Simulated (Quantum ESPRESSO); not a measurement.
## CdS (Hawleyite): modes at Γ and the response to a field

Aim: the zone-centre modes of CdS (Hawleyite).

Main program and level: Quantum ESPRESSO 7.5; DFT LDA, scalar-relativistic, plane waves, PseudoDojo norm-conserving pseudopotentials.

**1. Set-up**

Symmetry: F-43m, No. 216, cubic system. Conventional cell: a = 5.833 Å, b = 5.833 Å, c = 5.833 Å, α = 90.00°, β = 90.00°, γ = 90.00°. Nearest to Cd lie 4 S at 2.53 Å. Nearest to S lie 4 Cd at 2.53 Å. Farther neighbours and most contacts between anions are not listed.

**2. A first look**

Before anything dear is run, a loose run with smearing shows whether this is a metal and how far the cell is from rest.

The input, probe.in:

```
&control
   calculation = 'scf'
   prefix = 'x'
   outdir = './tmp'
   pseudo_dir = './pseudo'
   tprnfor = .true.
   tstress = .true.
   verbosity = 'high'
/
&system
   ibrav = 2
   celldm(1) = 11.02277248
   nat = 2
   ntyp = 2
   ecutwfc = 112.0
   occupations = 'smearing'
   smearing = 'gaussian'
   degauss = 0.01
/
&electrons
   conv_thr = 1.0d-07
   mixing_beta = 0.7
   electron_maxstep = 100
/
ATOMIC_SPECIES
 Cd    112.4140  Cd.upf
 S      32.0600  S.upf
ATOMIC_POSITIONS crystal
 Cd     0.000000000   0.000000000   0.000000000
 S      0.250000000   0.250000000   0.250000000
K_POINTS automatic
 6 6 6 0 0 0
```

Launch:

```bash
> OMP_NUM_THREADS=1 mpirun -n 4 pw.x -nk 4 -in probe.in > probe.out
```

The log of the run:

```text
[banners, grids, parts of the stress and lines that vanish by symmetry left out]
Program PWSCF v.7.5
     bravais-lattice index     =            2
     lattice parameter (alat)  =      11.0228  a.u.
[...]
kinetic-energy cutoff     =     112.0000  Ry
     charge density cutoff     =     448.0000  Ry
     scf convergence threshold =      1.0E-07
[...]
Exchange-correlation= SLA  PW   NOGX NOGC
                           (   1   4   0   0   0   0   0)
[...]
24 Sym. Ops. (no inversion) found
[...]
(     0          1          0      )
                  (     0          0          1      )
[...]
(  0.0000000  1.0000000  0.0000000 )
                  (  0.0000000  0.0000000  1.0000000 )
[...]
(     1          0         -1      )
                  (     0          0         -1      )
[...]
(  0.0000000  1.0000000  0.0000000 )
[...]
(    -1          0          1      )
                  (    -1          0          0      )
[...]
(  0.0000000  0.0000000  1.0000000 )
                  (  0.0000000 -1.0000000  0.0000000 )
[...]
number of k points=    16  Gaussian smearing, width (Ry)=  0.0100
[...]
End of self-consistent calculation
[...]
the Fermi energy is     7.1471 ev
!    total energy              =    -372.77649468 Ry
[...]
convergence has been achieved in   7 iterations
[...]
atom    1 type  1   force =    -0.00000000    0.00000000   -0.00000000
     atom    2 type  2   force =     0.00000000    0.00000000    0.00000000
[...]
Total force =     0.000000     Total SCF correction =     0.000000
[...]
total   stress  (Ry/bohr**3)                   (kbar)     P=      -23.78
[...]
XML data file, charge density, pseudopotentials, collected wavefunctions

   JOB DONE.
```

Elapsed: 9.7 s, on 4 MPI ranks of Arm Neoverse V1, shared host.

Numbers from this step:

```yaml
volume_per_atom: 24.81 Å³
pressure: -2.378 GPa
gap_on_the_k_mesh: 0.8604 eV
```

A gap of 0.86 eV opens on this mesh, so the crystal is taken as an insulator; the start stands at -2.4 GPa.

**3. Relaxation**

The relaxation runs at a cutoff a fifth above that of the response, since stress converges more slowly with the basis than frequencies do. Forces and stress are brought to rest with tight thresholds.

The input, relax.in:

```
&control
   calculation = 'vc-relax'
   prefix = 'x'
   outdir = './tmp'
   pseudo_dir = './pseudo'
   tprnfor = .true.
   tstress = .true.
   forc_conv_thr = 2.0d-05
   etot_conv_thr = 1.0d-07
   nstep = 40
/
&system
   ibrav = 2
   celldm(1) = 11.02277248
   nat = 2
   ntyp = 2
   ecutwfc = 134
   occupations = 'fixed'
   nbnd = 15
/
&electrons
   conv_thr = 1.0d-11
   mixing_beta = 0.7
   electron_maxstep = 100
/
&ions
/
&cell
   press_conv_thr = 0.2
/
ATOMIC_SPECIES
 Cd    112.4140  Cd.upf
 S      32.0600  S.upf
ATOMIC_POSITIONS crystal
 Cd     0.000000000   0.000000000   0.000000000
 S      0.250000000   0.250000000   0.250000000
K_POINTS automatic
 8 8 8 0 0 0
```

Launch:

```bash
> OMP_NUM_THREADS=1 mpirun -n 4 pw.x -nk 4 -in relax.in > relax.out
```

The log of the run:

```text
[banners, grids, parts of the stress and lines that vanish by symmetry left out]
[banner, memory and clock lines left out]
Program PWSCF v.7.5

[...]
kinetic-energy cutoff     =     134.0000  Ry
     charge density cutoff     =     536.0000  Ry
     scf convergence threshold =      1.0E-11
[...]
energy convergence thresh.=      1.0E-07
     force convergence thresh. =      2.0E-05
     press convergence thresh. =      2.0E-01
     Exchange-correlation= SLA  PW   NOGX NOGC
                           (   1   4   0   0   0   0   0)
[...]
24 Sym. Ops. (no inversion) found
[...]
number of k points=    29
[...]
End of self-consistent calculation
[...]
highest occupied, lowest unoccupied level (ev):     6.7030    7.5651
!    total energy              =    -372.77673420 Ry
[...]
convergence has been achieved in  10 iterations
[...]
atom    1 type  1   force =    -0.00000000   -0.00000000   -0.00000000
     atom    2 type  2   force =     0.00000000    0.00000000   -0.00000000
     Total force =     0.000000     Total SCF correction =     0.000000
[...]
total   stress  (Ry/bohr**3)                   (kbar)     P=      -23.63
[...]
number of bfgs steps    =   0
[...]
CELL_PARAMETERS (alat= 11.02277248)
[...]
ATOMIC_POSITIONS (crystal)
Cd               0.0000000000       -0.0000000000        0.0000000000
S                0.2500000000        0.2500000000        0.2500000000
[...]
New effective cutoffs (rho, wfc):  538.49  135.07
[...]
End of self-consistent calculation
[...]
highest occupied, lowest unoccupied level (ev):     6.8766    7.7643
!    total energy              =    -372.77728438 Ry
[...]
convergence has been achieved in   7 iterations
[...]
atom    1 type  1   force =     0.00000000   -0.00000000    0.00000000
     atom    2 type  2   force =    -0.00000000    0.00000000   -0.00000000
     Total force =     0.000000     Total SCF correction =     0.000000
[...]
total   stress  (Ry/bohr**3)                   (kbar)     P=      -16.57
[...]
number of bfgs steps    =   1
[...]
CELL_PARAMETERS (alat= 11.02277248)
[...]
ATOMIC_POSITIONS (crystal)
Cd               0.0000000000       -0.0000000000       -0.0000000000
S                0.2500000000        0.2500000000        0.2500000000
[...]
New effective cutoffs (rho, wfc):  545.06  136.72
[...]
End of self-consistent calculation
[...]
highest occupied, lowest unoccupied level (ev):     7.1433    8.0692
!    total energy              =    -372.77772866 Ry
[...]
convergence has been achieved in   8 iterations
[...]
atom    1 type  1   force =     0.00000000    0.00000000    0.00000000
     atom    2 type  2   force =     0.00000000   -0.00000000    0.00000000
     Total force =     0.000000     Total SCF correction =     0.000000
[...]
total   stress  (Ry/bohr**3)                   (kbar)     P=       -5.14
[...]
number of bfgs steps    =   2
[...]
CELL_PARAMETERS (alat= 11.02277248)
[...]
ATOMIC_POSITIONS (crystal)
[...]
New effective cutoffs (rho, wfc):  548.00  137.46
[...]
End of self-consistent calculation
[...]
highest occupied, lowest unoccupied level (ev):     7.2635    8.2062
!    total energy              =    -372.77777238 Ry
[...]
convergence has been achieved in   8 iterations
[...]
atom    1 type  1   force =     0.00000000    0.00000000    0.00000000
     atom    2 type  2   force =    -0.00000000    0.00000000    0.00000000
     Total force =     0.000000     Total SCF correction =     0.000000
[...]
total   stress  (Ry/bohr**3)                   (kbar)     P=        0.25
[...]
number of bfgs steps    =   3
[...]
CELL_PARAMETERS (alat= 11.02277248)
[...]
ATOMIC_POSITIONS (crystal)
[...]
New effective cutoffs (rho, wfc):  547.86  137.42
[...]
End of self-consistent calculation
[...]
highest occupied, lowest unoccupied level (ev):     7.2578    8.1997
!    total energy              =    -372.77777248 Ry
[...]
convergence has been achieved in   6 iterations
[...]
atom    1 type  1   force =    -0.00000000   -0.00000000   -0.00000000
     atom    2 type  2   force =     0.00000000    0.00000000    0.00000000
     Total force =     0.000000     Total SCF correction =     0.000000
[...]
total   stress  (Ry/bohr**3)                   (kbar)     P=       -0.00
[...]
number of bfgs steps    =   4
[...]
small trust_radius: resetting bfgs history
[...]
CELL_PARAMETERS (alat= 11.02277248)
[...]
ATOMIC_POSITIONS (crystal)
[...]
New effective cutoffs (rho, wfc):  547.86  137.42
[...]
End of self-consistent calculation
[...]
highest occupied, lowest unoccupied level (ev):     7.2578    8.1998
!    total energy              =    -372.77777248 Ry
[...]
convergence has been achieved in   1 iterations
[...]
atom    1 type  1   force =     0.00000000   -0.00000000    0.00000000
     atom    2 type  2   force =     0.00000000    0.00000000    0.00000000
     Total force =     0.000000     Total SCF correction =     0.000000
[...]
total   stress  (Ry/bohr**3)                   (kbar)     P=       -0.00
[...]
bfgs converged in   6 scf cycles and   5 bfgs steps
[...]
End of BFGS Geometry Optimization
     Final enthalpy           =    -372.7777724846 Ry
     File ./tmp/x.bfgs deleted, as requested
[...]
CELL_PARAMETERS (alat= 11.02277248)
[...]
ATOMIC_POSITIONS (crystal)
Cd              -0.0000000000        0.0000000000        0.0000000000
S                0.2500000000        0.2500000000        0.2500000000
[...]
Final scf calculation at the relaxed structure.
[...]
kinetic-energy cutoff     =     134.0000  Ry
     charge density cutoff     =     536.0000  Ry
     scf convergence threshold =      1.0E-13
[...]
press convergence thresh. =      2.0E-01
     Exchange-correlation= SLA  PW   NOGX NOGC
                           (   1   4   0   0   0   0   0)
[...]
24 Sym. Ops. (no inversion) found
[...]
number of k points=    29
[...]
End of self-consistent calculation
[...]
highest occupied, lowest unoccupied level (ev):     7.2578    8.1998
!    total energy              =    -372.77776780 Ry
[...]
convergence has been achieved in  11 iterations
[...]
atom    1 type  1   force =    -0.00000000   -0.00000000   -0.00000000
     atom    2 type  2   force =     0.00000000    0.00000000    0.00000000
     Total force =     0.000000     Total SCF correction =     0.000000
[...]
total   stress  (Ry/bohr**3)                   (kbar)     P=        0.01
[...]
XML data file, charge density, pseudopotentials, collected wavefunctions
```

Wall time 1.9 min (4 MPI ranks).

Relaxation path:

```tsv
step	energy less that of the first step (eV)	largest force (eV/Å)	pressure (GPa)	volume (Å³)
1	0.0000	0.0000	-2.36	49.62
2	-0.0075	0.0000	-1.66	49.02
3	-0.0135	0.0000	-0.51	48.14
4	-0.0141	0.0000	0.03	47.75
5	-0.0141	0.0000	0.00	47.77
6	-0.0141	0.0000	0.00	47.77
7	-0.0141	0.0000	0.00	47.77
```

```tsv
conventional cell, symmetrised	before	after	change
a (Å)	5.833	5.760	-1.3 %
b (Å)	5.833	5.760	-1.3 %
c (Å)	5.833	5.760	-1.3 %
volume (Å³/atom)	24.81	23.88	-3.7 %
```

The relaxed structure:

```cif
data_structure
_symmetry_space_group_name_H-M 'P 1'
_symmetry_Int_Tables_number 1
_cell_length_a 4.0727
_cell_length_b 4.0727
_cell_length_c 4.0727
_cell_angle_alpha 60.000
_cell_angle_beta 60.000
_cell_angle_gamma 60.000
_cell_volume 47.77
loop_
_atom_site_label
_atom_site_type_symbol
_atom_site_fract_x
_atom_site_fract_y
_atom_site_fract_z
_atom_site_occupancy
Cd1 Cd 0.00000 0.00000 0.00000 1
S2 S 0.25000 0.25000 0.25000 1
```

The last row of the table of steps is pw.x's closing run on a basis chosen anew for the final cell, so its energy can jump.

Read from the output:

| Item | Value |
| --- | --- |
| volume per atom | 23.88 Å³ |
| pressure | 0.001 GPa |
| gap on the k-mesh | 0.9420 eV |

The volume changes by -3.7 % from the cell with which this run began.

**4. Ground state**

Perturbation theory inherits every error of the wavefunctions, so the threshold is set near the limit of the arithmetic. With a gap, occupations are fixed, which also allows the response to an electric field.

The input, scf.in:

```
&control
   calculation = 'scf'
   prefix = 'x'
   outdir = './tmp'
   pseudo_dir = './pseudo'
   tprnfor = .true.
   tstress = .true.
/
&system
   ibrav = 2
   celldm(1) = 10.88415161
   nat = 2
   ntyp = 2
   ecutwfc = 112.0
   occupations = 'fixed'
   nbnd = 15
/
&electrons
   conv_thr = 1.0d-12
   mixing_beta = 0.7
   electron_maxstep = 100
/
ATOMIC_SPECIES
 Cd    112.4140  Cd.upf
 S      32.0600  S.upf
ATOMIC_POSITIONS crystal
 Cd     0.000000000   0.000000000   0.000000000
 S      0.250000000   0.250000000   0.250000000
K_POINTS automatic
 8 8 8 0 0 0
```

Launch:

```bash
> OMP_NUM_THREADS=1 mpirun -n 4 pw.x -nk 4 -in scf.in > scf.out
```

The log of the run:

```text
[banners, grids, parts of the stress and lines that vanish by symmetry left out]
[banner, memory and clock lines left out]
Program PWSCF v.7.5

[...]
kinetic-energy cutoff     =     112.0000  Ry
     charge density cutoff     =     448.0000  Ry
     scf convergence threshold =      1.0E-12
[...]
Exchange-correlation= SLA  PW   NOGX NOGC
                           (   1   4   0   0   0   0   0)
[...]
24 Sym. Ops. (no inversion) found
[...]
number of k points=    29
[...]
End of self-consistent calculation
[...]
highest occupied, lowest unoccupied level (ev):     7.2579    8.1998
!    total energy              =    -372.77773824 Ry
[...]
convergence has been achieved in  11 iterations
[...]
atom    1 type  1   force =    -0.00000000   -0.00000000   -0.00000000
     atom    2 type  2   force =     0.00000000    0.00000000    0.00000000
     Total force =     0.000000     Total SCF correction =     0.000000
[...]
total   stress  (Ry/bohr**3)                   (kbar)     P=        0.02
[...]
XML data file, charge density, pseudopotentials, collected wavefunctions
```

It took 22 s on 4 MPI ranks; 89 s of CPU time.

Read from the output:

* pressure: 0.002 GPa
* gap on the k-mesh: 0.9419 eV

The cell stands at 0.002 GPa, close enough for phonons.

(Continued in part 2 of 4.)

[Host names and launcher messages were left out of these logs when they were recorded.]

[Logs are printed without paths, hosts, clocks, repeated set-up lines and the standing remarks that a program may print on its own settings, such as how far it seeks lower states.]

[Hosts, paths, dates, database ids (printed as entryN), source tags and the programs' standing remarks are cut or masked in the printed files.]
